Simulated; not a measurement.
A 10-atom cell of Sr2ZrGeO6 built on the cubic perovskite structure (relaxed group P4/mmm) was relaxed with 3 functionals in a plane-wave code, cell and atoms free, the symmetry of the start kept (meshes: PBE 6×6×4, r2SCAN 6×6×4, PBEsol 6×6×4). (Calculated; spin-unpolarised; the phase may be known or hypothetical.)

The PBE result:
```cif
data_structure
_symmetry_space_group_name_H-M 'P 1'
_symmetry_Int_Tables_number 1
_cell_length_a 4.0727
_cell_length_b 4.0727
_cell_length_c 7.8863
_cell_angle_alpha 90.000
_cell_angle_beta 90.000
_cell_angle_gamma 90.000
_cell_volume 130.81
loop_
_atom_site_label
_atom_site_type_symbol
_atom_site_fract_x
_atom_site_fract_y
_atom_site_fract_z
_atom_site_occupancy
Sr1 Sr 0.00000 0.00000 0.76828 1
Ge1 Ge 0.50000 0.50000 0.00000 1
O1 O 0.00000 0.50000 0.00000 1
O2 O 0.50000 0.00000 0.00000 1
O3 O 0.50000 0.50000 0.76728 1
Sr2 Sr 0.00000 0.00000 0.23172 1
Zr1 Zr 0.50000 0.50000 0.50000 1
O4 O 0.00000 0.50000 0.50000 1
O5 O 0.50000 0.00000 0.50000 1
O6 O 0.50000 0.50000 0.23272 1
```

It is tetragonal, P4/mmm (No. 123); conventional cell a = 4.073 Å, c = 7.886 Å, 13.08 Å³ an atom. Sr is surrounded by 12 O at 2.74–2.94 Å; Ge is surrounded by 6 O at 1.84–2.04 Å; O is surrounded by 2 Ge at 2.04 Å and 4 Sr at 2.74 Å; O is surrounded by 1 Ge at 1.84 Å and 1 Zr at 2.11 Å and 4 Sr at 2.88 Å; Zr is surrounded by 6 O at 2.04–2.11 Å; O is surrounded by 2 Zr at 2.04 Å and 4 Sr at 2.94 Å.

Question: Order the functionals by the relaxed volume, smallest first.
A. r2SCAN
B. PBEsol
C. PBE

Answer: B (12.64 Å³/atom), A (12.73 Å³/atom), C (13.08 Å³/atom).

Question: What lattice does r2SCAN give?

Answer: a = 4.036 Å, c = 7.815 Å; the volume differs by -2.7 % from PBE's. Sr has 12 O at 2.71–2.91 Å; Ge has 6 O at 1.81–2.02 Å; O has 2 Ge at 2.02 Å and 4 Sr at 2.71 Å (further sites aren't listed).

Question: How does the cell change with PBEsol?

Answer: a = 4.027 Å, c = 7.796 Å; the volume differs by -3.4 % from PBE's. Sr has 12 O at 2.71–2.90 Å; Ge has 6 O at 1.81–2.01 Å; O has 2 Ge at 2.01 Å and 4 Sr at 2.71 Å (further sites aren't listed).

Question: Held at the r2SCAN cell, what mean stress does PBE find, and does its sign point to its own minimum?

Answer: Yes. PBE +4.51 GPa, and its relaxed volume is +2.7 % from r2SCAN's. Compression counts positive, so a positive stress asks for a larger cell.

Wall times with 10 atoms in the input: PBE band structure, 7.2 s; PBEsol relaxation, 18 s; PBE relaxation, 31 s; r2SCAN relaxation, 36 s. They ran on 4 threads of AMD EPYC 7R43 (Zen 3). Launch command: `dft run input.yaml --threads 4 --pin off --max-ram 6451MiB --backend cpu --events-out ev --progress --plain --runs-dir out`. The times give a sense of scale, and aren't a controlled comparison. The hosts were shared with other jobs. The program was a development build.
